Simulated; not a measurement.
# armchair WS2 nanoribbon (N = 5, bare edges): bands by functional and under strain, part 3 of 4

Aim: is the armchair WS2 nanoribbon (N = 5, bare edges) a metal or a semiconductor?

DFT PBE, plane waves, PAW; relaxation of a wire's period (the session's first sound run).

So far, band gap (eV): step 3 (the perfect wire, PBE) 0.448; step 4 (another level of theory, level LDA, cutoff 420 eV, LDA PBE) 0.390; step 5 (another level of theory, level PBEsol, cutoff 420 eV, PBEsol PBE) 0.431; step 6 (another level of theory, level r2SCAN, cutoff 500 eV, r2SCAN PBE) 0.642.

## Step 8: Two-component spinors

This step: DFT PBE, plane waves, fully relativistic PAW; bands of a perfect wire with spin-orbit coupling.

Spin-orbit coupling mixes the spins and splits bands that cross or touch without it, so it can open or close channels. Fully relativistic datasets take the place of the scalar ones. Against the first PBE run of this kind, the mesh along the wire has 10 points against 15.

The input, input.yaml:

```yaml
crystal:
  lattice:
    - [13.36, 0.0, 0.0]
    - [0.0, 10.14, 0.0]
    - [0.0, 0.0, 5.4605608786]
  atoms:
    - { symbol: W, position: [0.281149278, 0.5, 0.034091636] }
    - { symbol: W, position: [0.5, 0.5, 0.984162857] }
    - { symbol: W, position: [0.718850722, 0.5, 0.034091636] }
    - { symbol: S, position: [0.253242049, 0.657791003, 0.323613086] }
    - { symbol: S, position: [0.253242049, 0.342208997, 0.323613086] }
    - { symbol: S, position: [0.5, 0.647007559, 0.335635914] }
    - { symbol: S, position: [0.5, 0.352992441, 0.335635914] }
    - { symbol: S, position: [0.746757951, 0.657791003, 0.323613086] }
    - { symbol: S, position: [0.746757951, 0.342208997, 0.323613086] }
    - { symbol: W, position: [0.372285014, 0.5, 0.510101278] }
    - { symbol: W, position: [0.627714986, 0.5, 0.510101278] }
    - { symbol: S, position: [0.381922383, 0.661402321, 0.823765119] }
    - { symbol: S, position: [0.381922383, 0.338597679, 0.823765119] }
    - { symbol: S, position: [0.618077617, 0.661402321, 0.823765119] }
    - { symbol: S, position: [0.618077617, 0.338597679, 0.823765119] }
kpoints:
  mp_grid: { grid: [1, 1, 10] }
  band_path: { path: ["Γ", Z], npoints: 50 }
scf:
  occupations: { method: fermi_dirac, width: 0.05 }
hamiltonian:
  xc: pbe
  pseudopotentials: { kind: paw_fr }
magnetization:
  noncollinear: true
  spin_orbit: true
```

Started as:

```console
$ dft run input.yaml --threads 8 --pin off --max-ram 16384MiB --backend cpu --events-out ev --progress --plain --runs-dir out
```

Numbers of over 12 decimals in the logs are rounded to 6 here.

Log:

```text
[...]
non-collinear run that drives no moment, with spin-orbit: no starting moment large enough to seed its density (crystal.atoms[].spin), no starting occupations that ask for one, no magnetisation constraint and no magnetic field, so the semilocal B_xc is pinned to zero
Crystal: 15 atoms, lattice volume = 739.744 Å³
Basis set: ecut = 420 eV, 14423 PW (Γ)
Bands: 160, of which v1, the nominal top of the filled ones, is band 130 counted from 1 (129 counted from 0)
Symmetry: 4 space group operations + 4 with time reversal
[...]
k-points: 6 of 10 (time reversal used)
Projection manifold: j_resolved (fully-relativistic pseudo-atomic orbitals)
[...]
SCF iter   1: F=—  HF=-61075.934048 eV  |F-HF|=—  |Δ(HF+E_count)|=         —  Δρ=3.44e-2  dr2=1.47e1  dr2_m=0.00e0 (ungated)  ethr=3.10e-3  |M|=0.00e0 ∫|m|=0.00e0 μB  |m|>n=0.0e0 m-floor=0.0e0 τ_xc=0.0e0  β_m=0.30  ⟨swp⟩=8.5  Hψ=5206  notcnv=0
[...]
spin=Noncollinear: Resta preconditioning applied to the charge; magnetization (m_x, m_y, m_z) channels mix plain (no charge-response kernel on spin).
SCF iter   2: F=—  HF=-61073.202506 eV  |F-HF|=—  |Δ(HF+E_count)|=    2.73e0  Δρ=2.02e-2  dr2=4.29e0  dr2_m=0.00e0 (ungated)  ethr=3.10e-3  |M|=0.00e0 ∫|m|=0.00e0 μB  |m|>n=0.0e0 m-floor=0.0e0 τ_xc=0.0e0  β_m=0.40  ⟨swp⟩=3.0  Hψ=1656  notcnv=0  defer=90
[...]
SCF iter  13: F=-61072.059606 eV  HF=-61072.059606 eV  |F-HF|=7.20e-9  |Δ(HF+E_count)|=   9.86e-9  Δρ=1.02e-6  dr2=1.60e-8  dr2_m=0.00e0 (ungated)  ethr=7.69e-11  |M|=0.00e0 ∫|m|=0.00e0 μB  |m|>n=0.0e0 m-floor=0.0e0 τ_xc=0.0e0  ⟨swp⟩=13.2  Hψ=3459  notcnv=0
SCF 1 converged in 13 iterations: F = -61072.059606 eV  dr2 = 1.60e-8
[...]
SCF converged after 13 iterations
Magnetization: |M| = 0.0000 μB,  M = (+0.0000, +0.0000, +0.0000) μB
Absolute magnetization: 0.0000 μB (∫|m|)
  site 0: m = (+0.0000, +0.0000, +0.0000) μB, |m| = 0.0000 μB  (R = 0.94 Å)
  site 1: m = (+0.0000, +0.0000, +0.0000) μB, |m| = 0.0000 μB  (R = 1.00 Å)
  site 2: m = (+0.0000, +0.0000, +0.0000) μB, |m| = 0.0000 μB  (R = 0.94 Å)
  site 3: m = (+0.0000, +0.0000, +0.0000) μB, |m| = 0.0000 μB  (R = 0.94 Å)
  site 4: m = (+0.0000, +0.0000, +0.0000) μB, |m| = 0.0000 μB  (R = 0.94 Å)
  site 5: m = (+0.0000, +0.0000, +0.0000) μB, |m| = 0.0000 μB  (R = 1.00 Å)
  site 6: m = (+0.0000, +0.0000, +0.0000) μB, |m| = 0.0000 μB  (R = 1.00 Å)
  site 7: m = (+0.0000, +0.0000, +0.0000) μB, |m| = 0.0000 μB  (R = 0.94 Å)
  site 8: m = (+0.0000, +0.0000, +0.0000) μB, |m| = 0.0000 μB  (R = 0.94 Å)
  site 9: m = (+0.0000, +0.0000, +0.0000) μB, |m| = 0.0000 μB  (R = 0.98 Å)
  site 10: m = (+0.0000, +0.0000, +0.0000) μB, |m| = 0.0000 μB  (R = 0.98 Å)
  site 11: m = (+0.0000, +0.0000, +0.0000) μB, |m| = 0.0000 μB  (R = 0.98 Å)
  site 12: m = (+0.0000, +0.0000, +0.0000) μB, |m| = 0.0000 μB  (R = 0.98 Å)
  site 13: m = (+0.0000, +0.0000, +0.0000) μB, |m| = 0.0000 μB  (R = 0.98 Å)
  site 14: m = (+0.0000, +0.0000, +0.0000) μB, |m| = 0.0000 μB  (R = 0.98 Å)
Free energy (F): -61072.059606 eV
[...]
Internal energy: -61072.054926 eV  (E = F + TS)
E sigma→0 (E₀):  -61072.057266 eV
Entropy (-TS):   -0.004680 eV (-0.312 meV/atom)
Fermi energy:    0.845330 eV
[...]
--- Band table (eV; the first three rows and the last of 6) ---
  k-point 0: bands = [... 126 lower, 0.3203, 0.3203, 0.5561, 0.5561, 1.0332, 1.0332, 1.2184, 1.2184, ... 26 higher]
  k-point 1: bands = [... 126 lower, 0.3759, 0.3759, 0.5651, 0.5651, 1.1092, 1.1092, 1.2527, 1.2527, ... 26 higher]
  k-point 2: bands = [... 126 lower, 0.4598, 0.4598, 0.5533, 0.5533, 1.2374, 1.2374, 1.3108, 1.3108, ... 26 higher]
  k-point 5: bands = [... 126 lower, 0.5134, 0.5134, 0.5488, 0.5488, 1.2417, 1.2417, 1.3748, 1.3748, ... 26 higher]
```

The job ended after 6.2 min (8 threads of Arm Neoverse V1, shared host; peak memory 13 GiB; 49 min of CPU time).

Numbers from this step:

| Quantity | Value |
| --- | --- |
| energy at zero smearing | -61072.0573 eV |
| band gap | 0.4674 eV |

Electronic bands along the path, in eV, zero at the Fermi level; v1 is the highest filled band, c1 the lowest empty one:

```tsv
point	v4	v3	v2	v1	c1	c2	c3	c4
Γ	-0.53	-0.53	-0.29	-0.29	0.19	0.19	0.37	0.37
halfway	-0.35	-0.35	-0.30	-0.30	0.42	0.42	0.47	0.47
Z	-0.33	-0.33	-0.30	-0.30	0.40	0.40	0.53	0.53
```

The gap is 0.467 eV, against 0.448 eV under PBE at the relaxed period, with no moment.

## Step 9: Strain along the wire, period over the relaxed period 0.94, k-mesh 1×1×12

This step: DFT PBE, plane waves, PAW; relaxation at a fixed period.

The period is set to 0.94 times the relaxed one and the atoms relax within it: strain changes bond lengths and angles, which shifts the bands against each other. Against the first PBE run of this kind, the mesh along the wire has 12 points against 15.

The cell differs from the one that the last finished run ended in (c 5.461 → 5.133 Å).

input.yaml: that of step 8 with these lines changed.

```diff
@@ -4,7 +4,7 @@
     - [0.0, 10.14, 0.0]
-    - [0.0, 0.0, 5.4605608786]
+    - [0.0, 0.0, 5.1329272259]
   atoms:
-    - { symbol: W, position: [0.281149278, 0.5, 0.034091636] }
+    - { symbol: W, position: [0.281149278, 0.5, 0.034091636], spin: 0.3 }
     - { symbol: W, position: [0.5, 0.5, 0.984162857] }
-    - { symbol: W, position: [0.718850722, 0.5, 0.034091636] }
+    - { symbol: W, position: [0.718850722, 0.5, 0.034091636], spin: 0.3 }
     - { symbol: S, position: [0.253242049, 0.657791003, 0.323613086] }
@@ -21,4 +21,6 @@
     - { symbol: S, position: [0.618077617, 0.338597679, 0.823765119] }
+magnetization:
+  spin_polarized: true
 kpoints:
-  mp_grid: { grid: [1, 1, 10] }
+  mp_grid: { grid: [1, 1, 12] }
   band_path: { path: ["Γ", Z], npoints: 50 }
@@ -28,5 +30,6 @@
   xc: pbe
-  pseudopotentials: { kind: paw_fr }
-magnetization:
-  noncollinear: true
-  spin_orbit: true
+relax:
+  max_steps: 40
+  f_tol: 0.02
+output:
+  stress: true
```

Log:

```text
Warning: output.stress: scf.convergence.dr2_threshold = 1e-7 eV (the SCF's general default) is looser than the 1.5e-9 eV advised for a printed stress (1e-10 eV for each atom of the cell: 15). What an SCF threshold leaves in a stress goes as its square root, and in the free energy as the threshold itself, and one threshold admits the most on a small cell: [figures from the program's tests cut] Every solve of this run  [...]
[...]
Crystal: 15 atoms, lattice volume = 695.360 Å³
Basis set: ecut = 420 eV, 13573 PW (Γ), exchange–correlation on 180×144×72 points (8 copies of the dense FFT grid, shifted against one another)
Bands: 81, of which v1, the nominal top of the filled ones, is band 65 counted from 1 (64 counted from 0)
Symmetry: 4 space group operations
[...]
k-points: 7 of 12 (time reversal used)
[...]
Starting moments: Σ|m| = 0.6 μB on 2 of 15 sites
[...]
SCF iter   1: F=—  HF=-60952.005628 eV  |F-HF|=—  |Δ(HF+E_count)|=         —  Δρ=1.78e-2 (↑1.78e-2 ↓1.71e-2)  dr2=1.39e1  dr2_m=1.43e-2  M=0.001 μB ∫|m|=0.422 μB  β_m=0.30  ethr=3.10e-3  ⟨swp⟩=7.4  Hψ=5070  notcnv=0  defer=3
[...]
SCF iter  13: F=-60947.993172 eV  HF=-60947.993172 eV  |F-HF|=3.21e-8  |Δ(HF+E_count)|=   7.38e-8  Δρ=1.12e-6 (↑1.12e-6 ↓5.53e-7)  dr2=3.94e-8  dr2_m=2.13e-9  M=0.000 μB ∫|m|=0.000 μB  ethr=5.76e-11  ⟨swp⟩=1.0  Hψ=3202  notcnv=0
[...]
SCF 1 converged in 13 iterations: F = -60947.993172 eV  dr2 = 3.94e-8
[...]
relax step   1: F+E_penalty+E_count = -60947.99317179 eV  Δ(F+E_penalty+E_count) = +0.000e0 eV  max|allowed force component| = 1.629e0 eV/Å  Δτ_max = 0.0000 Å  (13 SCF iters, dr2 threshold 1.00e-5 eV, accepted)
[...]
SCF iter   9: F=-60948.365442 eV  HF=-60948.365452 eV  |F-HF|=1.07e-5  |Δ(HF+E_count)|=   5.23e-5  Δρ=1.26e-5 (↑1.26e-5 ↓1.20e-5)  dr2=1.27e-5  dr2_m=1.58e-9  M=-0.000 μB ∫|m|=0.000 μB  ethr=1.27e-8  ⟨swp⟩=2.1  Hψ=3797  notcnv=0
[...]
SCF 2 converged in 9 iterations: F = -60948.365442 eV  dr2 = 1.27e-5
relax step   2: F+E_penalty+E_count = -60948.36544173 eV  Δ(F+E_penalty+E_count) = -3.723e-1 eV  max|allowed force component| = 7.754e-1 eV/Å  Δτ_max = 0.1945 Å  (9 SCF iters, dr2 threshold 1.00e-4 eV, accepted)
SCF iter   1: F=—  HF=-60948.453184 eV  |F-HF|=—  |Δ(HF+E_count)|=         —  Δρ=2.16e-3 (↑2.08e-3 ↓2.16e-3)  dr2=1.45e-1  dr2_m=8.75e-4  M=-0.000 μB ∫|m|=0.014 μB  β_m=0.30  ethr=1.65e-3  ⟨swp⟩=4.1  Hψ=2478  notcnv=0  defer=84
[...]
SCF iter   9: F=-60948.436423 eV  HF=-60948.436428 eV  |F-HF|=5.00e-6  |Δ(HF+E_count)|=   6.23e-6  Δρ=8.22e-6 (↑7.30e-6 ↓8.22e-6)  dr2=5.46e-6  dr2_m=2.22e-9  M=-0.000 μB ∫|m|=0.000 μB  ethr=1.38e-9  ⟨swp⟩=1.6  Hψ=3213  notcnv=0
[...]
SCF 3 converged in 9 iterations: F = -60948.436423 eV  dr2 = 5.46e-6
[...]
relax step   3: F+E_penalty+E_count = -60948.43642296 eV  Δ(F+E_penalty+E_count) = -7.098e-2 eV  max|allowed force component| = 2.405e-1 eV/Å  Δτ_max = 0.0779 Å  (9 SCF iters, dr2 threshold 3.76e-5 eV, accepted)
[...]
relax step   4: F+E_penalty+E_count = -60948.44232004 eV  Δ(F+E_penalty+E_count) = -5.897e-3 eV  max|allowed force component| = 1.710e-1 eV/Å  Δτ_max = 0.0082 Å  (6 SCF iters, dr2 threshold 5.56e-6 eV, accepted)
[...]
relax step   5: F+E_penalty+E_count = -60948.44474502 eV  Δ(F+E_penalty+E_count) = -2.425e-3 eV  max|allowed force component| = 9.541e-2 eV/Å  Δτ_max = 0.0268 Å  (8 SCF iters, dr2 threshold 2.81e-6 eV, accepted)
[...]
relax step   6: F+E_penalty+E_count = -60948.44597817 eV  Δ(F+E_penalty+E_count) = -1.233e-3 eV  max|allowed force component| = 9.513e-2 eV/Å  Δτ_max = 0.0229 Å  (6 SCF iters, dr2 threshold 2.83e-6 eV, accepted)
[...]
relax step   7: F+E_penalty+E_count = -60948.44738837 eV  Δ(F+E_penalty+E_count) = -1.410e-3 eV  max|allowed force component| = 2.442e-2 eV/Å  Δτ_max = 0.0095 Å  (5 SCF iters, dr2 threshold 2.82e-6 eV, accepted)
SCF iter   1: F=—  HF=-60948.447260 eV  |F-HF|=—  |Δ(HF+E_count)|=         —  Δρ=2.47e-5 (↑2.47e-5 ↓2.47e-5)  dr2=2.35e-5  dr2_m=3.76e-9  M=-0.000 μB ∫|m|=0.000 μB  β_m=0.65  ethr=1.00e-7  ⟨swp⟩=2.3  Hψ=2078  notcnv=0  defer=86
[...]
SCF iter   6: F=-60948.447427 eV  HF=-60948.447427 eV  |F-HF|=1.55e-8  |Δ(HF+E_count)|=   9.24e-9  Δρ=5.50e-7 (↑5.50e-7 ↓5.50e-7)  dr2=1.97e-8  dr2_m=1.65e-13  M=-0.000 μB ∫|m|=0.000 μB  ethr=2.38e-11  ⟨swp⟩=2.0  Hψ=3436  notcnv=0
[...]
SCF 8 converged in 6 iterations: F = -60948.447427 eV  dr2 = 1.97e-8
relax step   8: F+E_penalty+E_count = -60948.44742669 eV  Δ(F+E_penalty+E_count) = -3.833e-5 eV  max|allowed force component| = 1.825e-3 eV/Å  Δτ_max = 0.0013 Å  (6 SCF iters, accepted)
[...]
the band table was solved once a step of the walk had ended and its energy, with any forces and stress, was formed, with the checks that follow a solve (6078 applications of the Hamiltonian). They found nothing against the state; the energy, forces and stress were not computed again (output.eigenvalues in the input reference)
[...]
SCF converged after 6 iterations
Magnetization: -0.0000 μB (65.0000 up, 65.0000 down)
Absolute magnetization: 0.0000 μB (∫|ρ↑−ρ↓|, with the PAW one-centre terms)
[...]
Per-site moments (μB) at R_I (Å): [(-1.2607250672756914e-7, 0.945704), (-6.427252247878591e-8, 0.978336), (-1.260725067148802e-7, 0.945704), (2.5921653753782512e-8, 0.945704), (2.592165383538696e-8, 0.945704), (-8.587844721955981e-9, 0.978336), (-8.587844741537067e-9, 0.978336), (2.5921653748433816e-8, 0.945704), (2.5921653842847057e-8, 0.945704), (1.1475789394777149e-7, 0.969453), (1.1475789388513147e-7, 0.969453), (1.1179723620806224e-8, 0.969453), (1.1179723651482066e-8, 0.969453), (1.1179723619712031e-8, 0.969453), (1.1179723629523887e-8, 0.969453)]
Free energy (F): -60948.447427 eV
[...]
Internal energy: -60948.439705 eV  (E = F + TS)
E sigma→0 (E₀):  -60948.443566 eV
Entropy (-TS):   -0.007722 eV (-0.515 meV/atom)
Fermi energy:    1.183617 eV
[...]
--- Forces (eV/Å), atoms counted from 1 ---
  atom   1  W     -0.00081295     0.00000000     0.00005226
  atom   2  W      0.00000000    -0.00000000    -0.00136677
  atom   3  W      0.00081295     0.00000000     0.00005226
  atom   4  S      0.00018271    -0.00125556    -0.00015570
  atom   5  S      0.00018271     0.00125556    -0.00015570
  atom   6  S      0.00000000     0.00115903     0.00128117
  atom   7  S      0.00000000    -0.00115903     0.00128117
  atom   8  S     -0.00018271    -0.00125556    -0.00015570
  atom   9  S     -0.00018271     0.00125556    -0.00015570
  atom  10  W     -0.00182517     0.00000000     0.00023537
  atom  11  W      0.00182517     0.00000000     0.00023537
  atom  12  S      0.00073648    -0.00093161    -0.00030602
  atom  13  S      0.00073648     0.00093161    -0.00030602
  atom  14  S     -0.00073648    -0.00093161    -0.00030602
  atom  15  S     -0.00073648     0.00093161    -0.00030602
  max |Σ_I F_I| component: 7.61e-5 eV/Å
--- Stress (GPa, compression-positive) ---
        0.008021      -0.000000      -0.000000
       -0.000000       0.035390       0.000000
       -0.000000       0.000000       3.288507
  P = ⅓ Tr σ = 1.1106 GPa (11.106 kbar)
--- Band table (eV; the first three rows and the last of 14) ---
  k-point 0 ↑: bands = [... 61 lower, 0.5604, 0.6190, 0.9025, 1.0137, 1.3086, 1.5238, 1.6440, 1.9236, ... 12 higher]
  k-point 1 ↑: bands = [... 61 lower, 0.5540, 0.6311, 0.9025, 0.9821, 1.4204, 1.5720, 1.6365, 1.9186, ... 12 higher]
  k-point 2 ↑: bands = [... 61 lower, 0.5265, 0.6656, 0.8260, 0.9263, 1.6191, 1.6603, 1.7240, 1.9111, ... 12 higher]
  k-point 6 ↓: bands = [... 61 lower, 0.3954, 0.4781, 0.7103, 0.7513, 1.6589, 1.9109, 2.0137, 2.0558, ... 12 higher]
--- Relaxed structure (8 steps of the walk, 8 accepted, 0 SCFs on fresh bases) ---
  F+E_penalty+E_count = -60948.44742669 eV   max|allowed force component| = 1.825e-3 eV/Å
  atoms:
    - { symbol: W, position: [0.273556, 0.500000, 0.016094] }
    - { symbol: W, position: [0.5, 0.500000, 0.984664] }
    - { symbol: W, position: [0.726444, 0.500000, 0.016094] }
    - { symbol: S, position: [0.244760, 0.656648, 0.329328] }
    - { symbol: S, position: [0.244760, 0.343352, 0.329328] }
    - { symbol: S, position: [0.5, 0.650926, 0.337660] }
    - { symbol: S, position: [0.5, 0.349074, 0.337660] }
    - { symbol: S, position: [0.755240, 0.656648, 0.329328] }
    - { symbol: S, position: [0.755240, 0.343352, 0.329328] }
    - { symbol: W, position: [0.370820, 0.500000, 0.504694] }
    - { symbol: W, position: [0.629180, 0.500000, 0.504694] }
    - { symbol: S, position: [0.381117, 0.663244, 0.828616] }
    - { symbol: S, position: [0.381117, 0.336756, 0.828616] }
    - { symbol: S, position: [0.618883, 0.663244, 0.828616] }
    - { symbol: S, position: [0.618883, 0.336756, 0.828616] }
```

Elapsed: 2.1 min, on 8 threads; peak memory 4.5 GiB.

The steps of the relaxation:

```tsv
step	energy less that of the first step (eV)	largest force component (eV/Å)
1	0.0000	1.6292
2	-0.3723	0.7754
3	-0.4433	0.2405
4	-0.4491	0.1710
5	-0.4516	0.0954
6	-0.4528	0.0951
7	-0.4542	0.0244
8	-0.4543	0.0018
```

The run keeps the 4 symmetry operations that it works with, so distortions that break them were not tested.

The atoms that moved most (Å):

```tsv
atom	dx	dy	dz	length
W1	-0.101	0.000	-0.092	0.137
W3	0.101	0.000	-0.092	0.137
S4	-0.113	-0.012	0.029	0.118
S5	-0.113	0.012	0.029	0.118
S8	0.113	-0.012	0.029	0.118
S9	0.113	0.012	0.029	0.118
S6	0.000	0.040	0.010	0.041
S7	0.000	-0.040	0.010	0.041
```

The relaxed structure:

```xyz
15
Lattice="13.3600 0.0000 0.0000 0.0000 10.1400 0.0000 0.0000 0.0000 5.1329" Properties=species:S:1:pos:R:3
W     3.6547    5.0700    0.0826
W     6.6800    5.0700    5.0542
W     9.7053    5.0700    0.0826
S     3.2700    6.6584    1.6904
S     3.2700    3.4816    1.6904
S     6.6800    6.6004    1.7332
S     6.6800    3.5396    1.7332
S    10.0900    6.6584    1.6904
S    10.0900    3.4816    1.6904
W     4.9542    5.0700    2.5906
W     8.4058    5.0700    2.5906
S     5.0917    6.7253    4.2532
S     5.0917    3.4147    4.2532
S     8.2683    6.7253    4.2532
S     8.2683    3.4147    4.2532
```

Numbers from this step:

```yaml
energy_at_zero_smearing: -60948.4436 eV
band_gap: 0.295 eV
```

The gap is 0.295 eV, against 0.448 eV under PBE at the relaxed period, with no moment.

## Step 10: At a strained period, period over the relaxed period 1.1, k-mesh 1×1×10

The period is set to 1.1 times the relaxed one and the atoms relax within it: strain changes bond lengths and angles, which shifts the bands against each other. Against the first PBE run of this kind, the mesh along the wire has 10 points against 15.

The cell differs from the one that the last finished run ended in (c 5.133 → 6.007 Å).

input.yaml: that of step 9 with these lines changed.

```diff
@@ -4,3 +4,3 @@
     - [0.0, 10.14, 0.0]
-    - [0.0, 0.0, 5.1329272259]
+    - [0.0, 0.0, 6.0066169665]
   atoms:
@@ -24,3 +24,3 @@
 kpoints:
-  mp_grid: { grid: [1, 1, 12] }
+  mp_grid: { grid: [1, 1, 10] }
   band_path: { path: ["Γ", Z], npoints: 50 }
```

Log:

```text
[...]
Crystal: 15 atoms, lattice volume = 813.719 Å³
Basis set: ecut = 420 eV, 15889 PW (Γ), exchange–correlation on 180×144×90 points (8 copies of the dense FFT grid, shifted against one another)
Bands: 81, of which v1, the nominal top of the filled ones, is band 65 counted from 1 (64 counted from 0)
[...]
- { symbol: S, position: [0.734336, 0.330273, 0.321606] }
    - { symbol: W, position: [0.372560, 0.500000, 0.506157] }
    - { symbol: W, position: [0.627440, 0.500000, 0.506157] }
    - { symbol: S, position: [0.376010, 0.655304, 0.813167] }
    - { symbol: S, position: [0.376010, 0.344696, 0.813167] }
    - { symbol: S, position: [0.623990, 0.655304, 0.813167] }
    - { symbol: S, position: [0.623990, 0.344696, 0.813167] }
[key lines of the parts left out:]
SCF converged after 8 iterations
Magnetization: 0.0000 μB (65.0000 up, 65.0000 down)
Free energy (F): -60948.152554 eV
Fermi energy:    0.369191 eV
P = ⅓ Tr σ = -0.7262 GPa (-7.262 kbar)
```

Wall time 2.8 min (8 threads); peak memory 5.1 GiB; 22 min of CPU time.

Step by step:

```tsv
step	energy less that of the first step (eV)	largest force component (eV/Å)
1	0.0000	1.7245
2	-0.7136	0.7050
3	-0.8379	0.6274
4	-0.8891	0.5879
5	-0.9933	0.5633
6	-1.0178	0.4717
7	-1.0723	0.1399
8	-1.0713	0.1159
9	-1.0784	0.0420
10	-1.0786	0.0141
```

Relaxation step 8 was tried and not accepted.

Forces are held to the 4 operations that the run works with; a distortion that breaks them can't arise in this run.

The atoms that moved most (Å):

```tsv
atom	dx	dy	dz	length
W1	0.238	0.000	0.331	0.408
W3	-0.238	0.000	0.331	0.408
S4	0.166	0.121	-0.012	0.206
S5	0.166	-0.121	-0.012	0.206
S8	-0.166	0.121	-0.012	0.206
S9	-0.166	-0.121	-0.012	0.206
S7	0.000	0.117	-0.085	0.145
S6	0.000	-0.117	-0.085	0.145
```

Final coordinates:

```xyz
15
Lattice="13.3600 0.0000 0.0000 0.0000 10.1400 0.0000 0.0000 0.0000 6.0066" Properties=species:S:1:pos:R:3
W     3.9946    5.0700    0.5358
W     6.6800    5.0700    5.7701
W     9.3654    5.0700    0.5358
S     3.5493    6.7910    1.9318
S     3.5493    3.3490    1.9318
S     6.6800    6.4434    1.9308
S     6.6800    3.6966    1.9308
S     9.8107    6.7910    1.9318
S     9.8107    3.3490    1.9318
W     4.9774    5.0700    3.0403
W     8.3826    5.0700    3.0403
S     5.0235    6.6448    4.8844
S     5.0235    3.4952    4.8844
S     8.3365    6.6448    4.8844
S     8.3365    3.4952    4.8844
```

This step gave:

| Item | Value |
| --- | --- |
| energy at zero smearing | -60948.1505 eV |
| band gap | 0.442 eV |

The gap is 0.442 eV, against 0.448 eV under PBE at the relaxed period, with no moment.

(Part 3 of 4 ends here.)

[Logs are printed without paths, hosts, clocks, repeated set-up lines and the standing remarks that a program may print on its own settings, such as how far it seeks lower states.]

[Hosts, paths, dates, database ids (printed as entryN), source tags and the programs' standing remarks are cut or masked in the printed files.]
